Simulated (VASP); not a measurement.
# Settings for Mo: relaxation of the cell

Mo, Im-3m (no. 229), 1 atom in the cell. PBE, spin-orbit coupling; PAW potentials Mo_sv (PBE set). VASP 6.6.1. The cell is changed on purpose: volume scaled by 0.95.

Wanted: cell volume within 0.05 %; lattice lengths within 0.03 %; shortest distances from each atom, periodic images included within 0.002 Å.

What the run is for: cell.

Caution: the series after EDIFF ran at its loose choice, so their scatter is partly unfinished convergence.

The series start from Plane-wave cutoff (eV): 370; Smearing width (eV): 0.03; k-point mesh: 13 × 13 × 13; Relaxation passes: 2; Ionic threshold (EDIFFG): -0.005; Electronic threshold (eV): 1e-6; Precision mode (PREC): Accurate; Relaxation algorithm: IBRION=2 POTIM=0.5. Each series keeps the choices made before it, and each single choice may use up half of a tolerance. Times cover all steps of a run.

## Plane-wave cutoff (eV)

| Plane-wave cutoff (eV) | Cell volume (Å³) | Lattice lengths, largest deviation against the largest value | Shortest distances from each atom, periodic images included, largest deviation (Å) | Time (s) |
|---|---|---|---|---|
| 240 | 15.21 | 1.3 % | 0.0349 | 25 |
| 280 | 15.79 | 0.038 % | 0.0010 | 34 |
| 320 | 15.74 | 0.13 % | 0.0035 | 35 |
| 370 | 15.72 | 0.19 % | 0.0051 | 51 |
| 430 | 15.78 | 0.051 % | 0.0014 | 108 |
| 510 | 15.81 | 0.016 % | 0.0004 | 117 |
| 640 (reference) | 15.8 | 0 % | 0.0000 | 165 |

Chosen: 640; the next looser run is off by more than half of the tolerance, so convergence isn't shown beyond this value.

## Smearing width (eV)

| Smearing width (eV) | Cell volume (Å³) | Lattice lengths, largest deviation against the largest value | Shortest distances from each atom, periodic images included, largest deviation (Å) |
|---|---|---|---|
| 0.15 | 15.82 | 0.045 % | 0.0012 |
| 0.1 | 15.82 | 0.03 % | 0.0008 |
| 0.07 | 15.81 | 0.022 % | 0.0006 |
| 0.05 | 15.81 | 0.014 % | 0.0004 |
| 0.03 | 15.8 | 0.0044 % | 0.0001 |
| 0.02 (reference) | 15.8 | 0 % | 0.0000 |

Chosen: 0.03, the loosest value from which every tighter one stays within half of the tolerance.

These runs use the 13 × 13 × 13 mesh, and narrower widths need denser meshes.

## k-point mesh

| k-point mesh | Cell volume (Å³) | Lattice lengths, largest deviation against the largest value | Shortest distances from each atom, periodic images included, largest deviation (Å) |
|---|---|---|---|
| 5 × 5 × 5 | 15.67 | 0.3 % | 0.0081 |
| 7 × 7 × 7 | 15.86 | 0.11 % | 0.0030 |
| 9 × 9 × 9 | 15.8 | 0.031 % | 0.0008 |
| 11 × 11 × 11 | 15.84 | 0.063 % | 0.0017 |
| 13 × 13 × 13 | 15.8 | 0.016 % | 0.0004 |
| 16 × 16 × 16 (reference) | 15.81 | 0 % | 0.0000 |

Chosen: 16 × 16 × 16; the next looser run is off by more than half of the tolerance, so convergence isn't shown beyond this value.

## Relaxation passes

| Relaxation passes | Cell volume (Å³) | Lattice lengths, largest deviation against the largest value | Shortest distances from each atom, periodic images included, largest deviation (Å) |
|---|---|---|---|
| 1 | 15.81 | 0 % | 0.0000 |
| 2 | 15.81 | 0 % | 0.0000 |
| 3 (reference) | 15.81 | 0 % | 0.0000 |

Chosen: 1.

## Ionic threshold (EDIFFG)

| Ionic threshold (EDIFFG) | Cell volume (Å³) | Lattice lengths, largest deviation against the largest value | Shortest distances from each atom, periodic images included, largest deviation (Å) | Time (s) |
|---|---|---|---|---|
| -0.05 | 15.81 | 0.0088 % | 0.0002 | 98 |
| -0.02 | 15.81 | 0.0088 % | 0.0002 | 98 |
| -0.01 | 15.81 | 0.0088 % | 0.0002 | 95 |
| -0.005 | 15.81 | 0.0091 % | 0.0003 | 224 |
| -0.002 (reference) | 15.81 | 0 % | 0.0000 | 222 |

Chosen: -0.002; the next looser run is off by more than half of the tolerance, so convergence isn't shown beyond this value.

## Electronic threshold (eV)

| Electronic threshold (eV) | Cell volume (Å³) | Lattice lengths, largest deviation against the largest value | Shortest distances from each atom, periodic images included, largest deviation (Å) | Time (s) |
|---|---|---|---|---|
| 0.0001 | 15.81 | 0.004 % | 0.0001 | 220 |
| 1e-5 | 15.81 | 0.0022 % | 0.0001 | 236 |
| 1e-6 | 15.81 | 0.0011 % | 0.0000 | 222 |
| 1e-7 (reference) | 15.81 | 0 % | 0.0000 | 228 |

Chosen: 0.0001.

## Precision mode (PREC)

| Precision mode (PREC) | Cell volume (Å³) | Lattice lengths, largest deviation against the largest value | Shortest distances from each atom, periodic images included, largest deviation (Å) | Time (s) |
|---|---|---|---|---|
| Normal | 15.81 | 0 % | 0.0000 | 157 |
| Accurate (reference) | 15.81 | 0 % | 0.0000 | 220 |

Chosen: Normal.

## Relaxation algorithm

| Relaxation algorithm | Cell volume (Å³) | Lattice lengths, largest deviation against the largest value | Shortest distances from each atom, periodic images included, largest deviation (Å) |
|---|---|---|---|
| IBRION=2 POTIM=0.5 | 15.81 | 0 % | 0.0000 |
| IBRION=2 POTIM=0.2 | 15.81 | 0.012 % | 0.0003 |
| IBRION=1 POTIM=0.5 | 15.81 | 0.011 % | 0.0003 |
| IBRION=1 POTIM=0.2 | 15.8 | 0.022 % | 0.0006 |

Chosen: IBRION=2 POTIM=0.5.

## All choices together

| Input | Cell volume (Å³) | Lattice lengths, largest deviation against the largest value | Shortest distances from each atom, periodic images included, largest deviation (Å) | Time (s) |
|---|---|---|---|---|
| the program's defaults (naive) | 15.29 | 1.1 % | 0.0301 | 5.4 |
| chosen settings | 15.81 | 0.0062 % | 0.0002 | 157 |
| reference settings throughout | 15.81 | 0 % | 0.0000 | 289 |

The chosen settings stay within the tolerance of the reference run, but the reference itself isn't shown to be converged in: Plane-wave cutoff (eV), k-point mesh, Ionic threshold (EDIFFG).

Values of the reference run: Lattice lengths: 2.739, 2.739, 2.739 Å; Shortest distances from each atom, periodic images included: 2.739, 2.739, 2.739, 2.739 Å.

## The input

INCAR.step1:
```
GGA = PE
LSORBIT = T
MAGMOM = 0 0 0
LORBIT = 11
ISMEAR = -1
SIGMA = 0.03
LWAVE = F
LCHARG = F
NSW = 80
PREC = Normal
LASPH = T
LREAL = F
ALGO = Normal
EDIFF = 1E-4
NELM = 200
GGA_COMPAT = F
IBRION = 2
ISIF = 3
EDIFFG = -0.002
NELMIN = 4
ENCUT = 640
LMAXMIX = 4
KPAR = 2
POTIM = 0.5
```

INCAR.step2, as INCAR.step1 but for:
```
- NSW = 80
- IBRION = 2
- ISIF = 3
- EDIFFG = -0.002
- NELMIN = 4
- POTIM = 0.5
+ ISIF = 2
```

KPOINTS:
```
Automatic mesh
0
Gamma
  16 16 16
  0 0 0
```

POSCAR.step1:
```
Mo
1.0
   -1.5569595651      1.5569595651      1.5569595651
    1.5569595651     -1.5569595651      1.5569595651
    1.5569595651      1.5569595651     -1.5569595651
Mo
1
Direct
    0.0000000000      0.0000000000      0.0000000000
```

Commands (each step's output is kept before the next begins):
```
cat potpaw_PBE.64/Mo_sv/POTCAR > POTCAR
cp INCAR.step1 INCAR
cp POSCAR.step1 POSCAR
mpirun -np 2 vasp_ncl > vasp.out
cp CONTCAR POSCAR
cp INCAR.step2 INCAR
mpirun -np 2 vasp_ncl > vasp.out
```

The chosen input took VASP 6.6.1 157 s on 2 cores (Intel Xeon 6975P-C (Granite Rapids)), a shared host.

## An input that fails: too few ionic steps

It ends without the result that was asked for.

Changes against the starting input:
```
(steps 1 and 2)
- NSW = 80
- NELM = 200
+ NSW = 2
+ NELM = 79
```
